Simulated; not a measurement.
Method: DFT PBE, scalar-relativistic, plane waves, PAW. All cells share a 420 eV cutoff and Γ-centred k meshes spaced at most about 0.3 Å⁻¹ (about 0.25 or finer for metals, 2π included). No spin polarisation in the final relaxations.

Temperature and zero-point effects are left out.

Two relaxed structures of S:

A.

```xyz
1
Lattice="2.3653 0.0000 0.0000 0.0000 2.3653 0.0000 0.0000 0.0000 4.5267" Properties=species:S:1:pos:R:3 pbc="T T T"
S     0.0000    0.0000    0.0000
```

B.

```xyz
8
Lattice="6.6869 0.0000 0.0000 0.0000 6.6869 0.0000 0.0000 0.0000 5.0473" Properties=species:S:1:pos:R:3 pbc="T T T"
S     0.0000    3.3435    0.9554
S     3.3435    0.0000    4.0919
S     0.0000    0.0000    0.0000
S     3.3435    3.3435    0.0000
S     2.1850    1.1584    0.2715
S     1.1584    4.5019    4.7758
S     4.5019    5.5285    0.2715
S     5.5285    2.1850    4.7758
```

**Question.** Which is lower in energy, and by how much?

**Answer.** B is lower, by 140 meV/atom. A has space group P4/mmm (No. 123), 25.3 Å³/atom and no gap on its mesh; B has space group P-42_1m (No. 113), 28.2 Å³/atom and a gap of 0.08 eV. Counting all near atoms (those within 1.25 times the shortest such distance or 1.15 times the sum of covalent radii, 1.27 where that leaves under three; a plus sign parts nearer from farther groups; the shortest distance is added where it exceeds 1.18 times the sum of covalent radii; a slash parts the counts of unlike sites), A has S 4 and B has S 2/1+2/4 from 2.5 Å. In A, S is surrounded by 4 S at 2.37 Å. In B, S on a site of symmetry 2mm is surrounded by 2 S at 2.05 Å; S on a site of symmetry -4 is surrounded by 4 S at 2.49 Å; S on a site of symmetry m has 1 S at 2.05 Å and 2 S at 2.49 Å. Both come from invented guesses. The part of the Crystallography Open Database at hand lists S in space groups No. 13, 14, 15, 19, 58 and others; no cell shown has one of them.

Weakly bound directions are ill-defined at this level, which has no dispersion term (P4/mmm, P-42_1m), and this can change margins and order among such cells. Kohn–Sham gaps at this level usually fall short of measured ones. Cells relaxed within their symmetry can be saddle points.

Of two of the runs behind this (PBE cell relaxation), the shorter took 51 s of wall time and the longer 5.4 min, on one thread of Intel Xeon at 2.5 GHz (Skylake/Cascade Lake). Launch command: `dft run input.yaml --threads 1 --pin off --max-ram 2560MiB --backend cpu --events-out ev --progress --plain --runs-dir out`. The hosts were shared, so the times are rough. The program was a development build.
